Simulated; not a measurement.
## Calculated with an electronic-structure code: Y, settings compared

Launch command:

```bash
dft run input.yaml --threads 1 --pin off --max-ram 2560MiB --backend cpu --events-out ev --progress --plain --runs-dir out
```

Input:

```yaml
crystal:
  lattice:
    - [-2.134752, 2.134752, 2.134752]
    - [2.134752, -2.134752, 2.134752]
    - [2.134752, 2.134752, -2.134752]
  atoms:
    - { symbol: "Y", position: [0.0, 0.0, 0.0] }
  symmetry: { tolerance: 0.0003 }
kpoints:
  mp_grid: { grid: [6, 6, 6], shift: [0, 0, 0] }
magnetization:
  spin_polarized: false
scf:
  occupations: { method: fermi_dirac }
hamiltonian:
  pseudopotentials: { kind: paw }
  xc: pbe
basis:
  ecutwfc: 420
output:
  forces: true
  stress: true
  eigenvalues: true
  write_density: true
  write_potential: true
  elf: true
  volumetric_format: npy
```

Origin of the cell: a known structure type with other elements, at an estimated volume, so it need not be a known compound.

The smearing width isn't typed, so it takes its default of 0.1 eV.

Output of this run (shortened):

```
SCF iter   1: F=—  HF=-3848.491020 eV  Δρ=1.70e-3  dr2=9.44e-4
SCF iter   2: F=—  HF=-3848.491258 eV  Δρ=1.07e-3  dr2=3.88e-4
SCF iter   3: F=—  HF=-3848.491438 eV  Δρ=1.90e-4  dr2=1.93e-5
SCF iter   4: F=—  HF=-3848.491431 eV  Δρ=1.02e-4  dr2=2.30e-6
SCF iter   5: F=-3848.491432 eV  HF=-3848.491432 eV  Δρ=1.18e-5  dr2=4.28e-8
SCF iter   6: F=-3848.491432 eV  HF=-3848.491432 eV  Δρ=3.52e-6  dr2=3.72e-9
SCF 1 converged in 6 iterations: F = -3848.491432 eV  dr2 = 3.72e-9
SCF converged after 6 iterations
Free energy (F): -3848.491432 eV
Harris-Foulkes:  -3848.491432 eV  (|F-HF|=1.94e-9)
Internal energy: -3848.404530 eV  (E = F + TS)
E sigma→0 (E₀):  -3848.447981 eV
Entropy (-TS):   -0.086902 eV (-86.902 meV/atom)
Fermi energy:    7.657893 eV
--- Per-component energies (eV) ---
  E_band       = -145.066565
  E_kinetic    = 301.410168
  E_local      = -673.903003  (includes V_loc(G=0)·N_el)
  E_nonlocal   = 49.699690
  E_hartree    = 213.752163
  E_xc         = -171.598680
  E_vxc        = -196.715224  (∫ρ·V_xc dr)
  E_paw        = -2825.190997  (= ΣΔE_a)
  E_vpaw       = -53.061170  (= ΣTr[D̂ρ^β])
  E_aug_tail   = 0.000003  (compensation charges beyond the density's cutoff)
  E_ewald      = -742.573874
  E_smearing   = -0.086902  (= −TS)
  Σ components = -3848.491432   (vs F -3848.491432, Δ=0.00e0)
--- Forces (eV/Å), atoms counted from 1 ---
  atom   1  Y      0.000000    -0.000000    -0.000000
  max |Σ_I F_I| component: 0.0 eV/Å
--- Stress (GPa, compression-positive) ---
       -4.785842       0.000000      -0.000000
        0.000000      -4.785842      -0.000000
        0.000000       0.000000      -4.785842
  P = ⅓ Tr σ = -4.7858 GPa (-47.858 kbar)
```

The same input was run again with these changes:

1. `scf.occupations.method` fermi_dirac → cold; `scf.occupations.width` default → 0.005; `hamiltonian.dispersion` default → d3bjatm
2. `accuracy` default → low; `hamiltonian.pseudopotentials` { kind: paw } → { kind: nc, accuracy: standard }; `hamiltonian.xc` pbe → rpbe
3. `basis.ecutwfc` 420 → "700 eV"; `scf.occupations.method` fermi_dirac → cold; `scf.occupations.width` default → 0.15
4. `scf.convergence.dr2_threshold` default → -1.0e-06; `scf.max_iter` default → 50

```csv
run,end,SCF iterations,P (GPa),max force component (eV/Å),moment (μB),ΔE(σ→0) (meV/atom)
base,converged,6,-4.79,0.000,–,0
1,converged,5,-5.98,0.000,–,–
2,converged,6,-3.84,0.000,–,–
3,converged,5,-4.83,0.000,–,4.81
4,input refused,0,–,–,–,–
```

Energies are compared only where functional, datasets, charge and starting cell are the same.

Not properties of the system: run 2 (too coarse or loose: `accuracy` = low).

Caveats of the base run: no moments, though an odd count or open d shells may carry them; the k mesh is coarse if the cell is a metal.

Run 2: forces of this functional can be a tenth off on datasets made under PBE; the cutoff lies below the datasets' advice.

The base run took 0.92 s of wall time on 1 CPU thread(s) of a shared host, from the program's own first density.
